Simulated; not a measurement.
A plane-wave DFT run (scalar-relativistic PAW potentials unless the input names others): input and command.

```yaml
crystal:
  lattice:
    - [6.1619843714, 0.0, 0.0]
    - [-3.0809921857, 5.3364350034, 0.0]
    - [0.0, 0.0, 5.0753492308]
  atoms:
    - { symbol: Cd, position: [0.5, 0.0, 0.0] }
    - { symbol: Cd, position: [0.5, 0.5, 0.0] }
    - { symbol: Cd, position: [0.0, 0.5, 0.0] }
    - { symbol: Hg, position: [0.0, 0.0, 0.0] }
    - { symbol: Hg, position: [0.3333333333, 0.6666666667, 0.5] }
    - { symbol: Hg, position: [0.6666666667, 0.3333333333, 0.5] }
basis:
  ecutwfc: 420
kpoints:
  mp_grid: { grid: [6, 6, 8] }
hamiltonian:
  xc: b3-lyp
scf:
  occupations: { method: gaussian, width: 0.1 }
  max_iter: 60
output:
  forces: true
  eigenvalues: true
  stress: true
```

```bash
dft run input.yaml --threads 1 --pin off --max-ram 2560MiB --backend cpu --events-out ev --progress --plain --runs-dir out
```

Q: Will this input run?

A: The program refuses it, because of an unknown functional (hamiltonian.xc: "pbe" → "b3-lyp"; the functional meant is spelt b3lyp). With the sound run's settings it is accepted.

Abridged log:
```
Error: YAML parse error: error: line 18 column 7: hamiltonian.xc: unknown variant `b3-lyp`, expected one of `lda`, `lda-pw`, `pw92`, `pbe`, `pbesol`, `rpbe`, `revpbe`, `blyp`, `pbe0`, `revpbe0`, `b3lyp`, `b3lyp5`, `hse06`, `wpbeh`, `hiss`, `lc_wpbe`, `cam_b3lyp`, `hf`, `r2scan`, `r2scanh`, `r2scan0`, `r2scan50`
  --> <input>:18:7
   |
16 |   mp_grid: { grid: [6, 6, 8] }
17 | hamiltonian:
18 |   xc: b3-lyp
   |       ^ hamiltonian.xc: unknown variant `b3-lyp`, expected one of `lda`, `lda-pw`, `pw92`, `pbe`, `pbesol`, `rpbe`, `revpbe`, `blyp`, `pbe0`, `revpbe0`, `b3lyp`, `b3lyp5`, `hse06`, `wpbeh`, `hiss`, `lc_wpbe`, `cam_b3lyp`, `hf`, `r2scan`, `r2scanh`, `r2scan0`, `r2scan50`
19 | scf:
20 |   occupations: { method: gaussian, width: 0.1 }
   |
```